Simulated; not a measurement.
Here is a calculation.

input.yaml

```yaml
crystal:
  lattice:
    - [3.13540055, -1.92206291, 0.0]
    - [3.13540055, 1.92206291, 0.0]
    - [-0.00617368, 0.0, 8.84314454]
  atoms:
    - { symbol: Ru, position: [0.0, 0.0, 0.0], spin: 1.0 }
    - { symbol: Ru, position: [0.0, 0.0, 0.5], spin: -1.0 }
    - { symbol: Cl, position: [0.6879, 0.6879, 0.14445] }
    - { symbol: Cl, position: [0.6879, 0.6879, 0.64445] }
    - { symbol: Cl, position: [0.3121, 0.3121, 0.35555] }
    - { symbol: Cl, position: [0.3121, 0.3121, 0.85555] }
hamiltonian:
  xc: r2scan
  pseudopotentials: { kind: paw }
magnetization:
  spin_polarized: true
kpoints:
  mp_grid: { grid: [6, 6, 2] }
scf:
  occupations: { method: gaussian, width: 0.05 }
output:
  forces: true
  stress: true
  eigenvalues: true
```

Potentials or basis: built-in PAW.

Command:

```console
$ dft run input.yaml --threads 2 --pin off --max-ram 5632MiB --backend cpu --events-out ev --progress --plain --runs-dir out
```

**Question.** Estimate the absolute moment.

**Answer.** 0.00 μB per cell.

**Question.** Estimate the net moment.

**Answer.** 0.00 μB per cell.

**Question.** What does it give for the pressure?

**Answer.** -0.8 GPa.

Stress tensor (GPa, compression positive):
```
 1.21  0.00 -6.67
 0.00 -8.44  0.00
-6.67  0.00  4.71
```

Caveat: the magnetic or orbital state may not be the lowest; the PAW data sets come from PBE, with cores solved anew for the run's functional, which leaves a small shift of forces and pressure; forces of over 1 eV/Å show positions far from the minimum, so gaps and moduli don't describe the material at rest; the starting moments weren't kept.

Timing: the r2SCAN single point behind this (6 atoms in its input) took 2.4 min of wall time on 2 threads of Arm Neoverse V2, with a peak memory of 1.3 GiB. The host was shared, so the time is rough. The program was a development build.
